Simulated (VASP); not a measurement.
Crystal: AlIr.

```xyz
2
Lattice="2.9700 0.0000 0.0000 0.0000 2.9700 0.0000 0.0000 0.0000 2.9700" Properties=species:S:1:pos:R:3 pbc="T T T"
Ir    0.0000    0.0000    0.0000
Al    1.4850    1.4850    1.4850
```

The cell was built by a generator and needn't be a form met in nature.

| Property | Result |
| --- | --- |
| Program | VASP 6.6.1 |
| Task | relaxation of cell and atoms |
| Functional | r2SCAN |
| Potentials or basis | VASP PAW PBE potentials, release 64 (Ir, Al) |
| Cutoff | 600 eV |
| k mesh | 14 × 14 × 14 |
| Occupations | methfessel-paxton, width 0.1 eV |
| Spin | no spin polarisation |

At the start: pressure 6.6 GPa; volume 13.10 Å³/atom.

Q: Where does the relaxation end?

A: Over 4 steps the energy falls by 6.5 meV/atom and the volume is 13.42 Å³/atom (+2.5 %); space group Pm-3m (No. 221, to 0.05 Å).

Step by step:
```tsv
step	energy change (eV)	largest force (eV/Å)	pressure (GPa)	volume (Å³)
1	0.0000	0.0000	6.58	26.20
2	0.0425	0.0000	-11.73	28.29
3	-0.0130	0.0000	-0.06	26.86
4	-0.0130	0.0000	0.06	26.85
```

Final structure:
```yaml
crystal:
  lattice:
    - [2.99428, 0.00000, 0.00000]
    - [0.00000, 2.99428, 0.00000]
    - [0.00000, 0.00000, 2.99428]
  atoms:
    - { symbol: Ir, position: [0.00000, 0.00000, 0.00000] }
    - { symbol: Al, position: [0.50000, 0.50000, 0.50000] }
```

Caveat: the PAW data sets were made with another functional, which shifts forces and pressure a little.

Run time: the r2SCAN cell relaxation behind this (2 atoms in its input) took 2.1 min of wall time on one MPI rank of Intel Xeon Platinum 8488C (Sapphire Rapids). The command was `mpirun -np 1 vasp_std > vasp.out`. The host was shared with other jobs.
